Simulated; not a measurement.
Theory: DFT PBE, scalar-relativistic, plane waves, PAW. All cells share a 420 eV cutoff and Γ-centred k meshes spaced at most about 0.3 Å⁻¹ (about 0.25 or finer for metals, 2π included). No spin polarisation.

Temperature and zero-point effects are left out.

Compare these two cells of TaAl₅N₆, each relaxed at this level.

A.

```xyz
12
Lattice="2.9404 0.0000 0.0000 0.0000 2.9404 0.0000 0.0000 0.0000 12.5310" Properties=species:S:1:pos:R:3 pbc="T T T"
Ta    1.4702    1.4702    0.0000
Al    0.0000    0.0000   10.2899
Al    0.0000    0.0000    2.2411
Al    1.4702    1.4702    4.2642
Al    0.0000    0.0000    6.2655
Al    1.4702    1.4702    8.2667
N     0.0000    0.0000    0.0000
N     1.4702    1.4702    2.2642
N     0.0000    0.0000    4.2598
N     1.4702    1.4702    6.2655
N     0.0000    0.0000    8.2712
N     1.4702    1.4702   10.2668
```

B.

```xyz
12
Lattice="2.8673 0.0000 0.0000 -1.4336 2.4831 0.0000 0.0000 0.0000 15.8385" Properties=species:S:1:pos:R:3 pbc="T T T"
Ta    0.0000    0.0000    7.9193
Al    0.0000    0.0000   10.6704
Al    0.0000    0.0000   13.2560
Al    0.0000    0.0000    0.0000
Al    0.0000    0.0000    2.5825
Al    0.0000    0.0000    5.1681
N     1.4336    0.8277    9.3754
N     1.4336    0.8277   11.9443
N     1.4336    0.8277   14.5404
N     1.4336    0.8277    1.2981
N     1.4336    0.8277    3.8942
N     1.4336    0.8277    6.4632
```

Question: Which is lower in energy, and by how much?

Answer: A is lower, by 0.37 eV/atom. A has Ta and Al ordered on rock salt sites, space group P4/mmm (No. 123), 9.0 Å³/atom and no gap on its mesh; B has Ta and Al ordered on tungsten carbide sites, space group P-6m2 (No. 187), 9.4 Å³/atom and no gap. The denser one is the lower, and pressure would at first widen the difference. In A, Ta is surrounded by 4 N at 2.08 Å, 2 N at 2.26 Å, 4 Ta at 2.94 Å and 8 Al at 3.06 Å; around Al on a site of symmetry 4mm lie 5 N at 2.02–2.08 Å, 1 N at 2.24 Å, 8 Al at 2.90–2.94 Å and 4 Ta at 3.06 Å; N on a site of symmetry 4/mmm has 4 Ta at 2.08 Å and 2 Al at 2.24 Å; 5 more sites not described. In B, around Ta lie 6 N at 2.20 Å, 2 Al at 2.75 Å and 6 Ta at 2.87 Å; around Al on a site of symmetry 3m lie 6 N at 2.09–2.10 Å, 1 Al at 2.59 Å and 1 Ta at 2.75 Å; N on its first site is surrounded by 3 Al at 2.10 Å and 3 Ta at 2.20 Å; 4 more sites not described. Both come from invented guesses.

Spin–orbit coupling, which can matter for Ta, is left out. Cells relaxed within their symmetry can be saddle points.
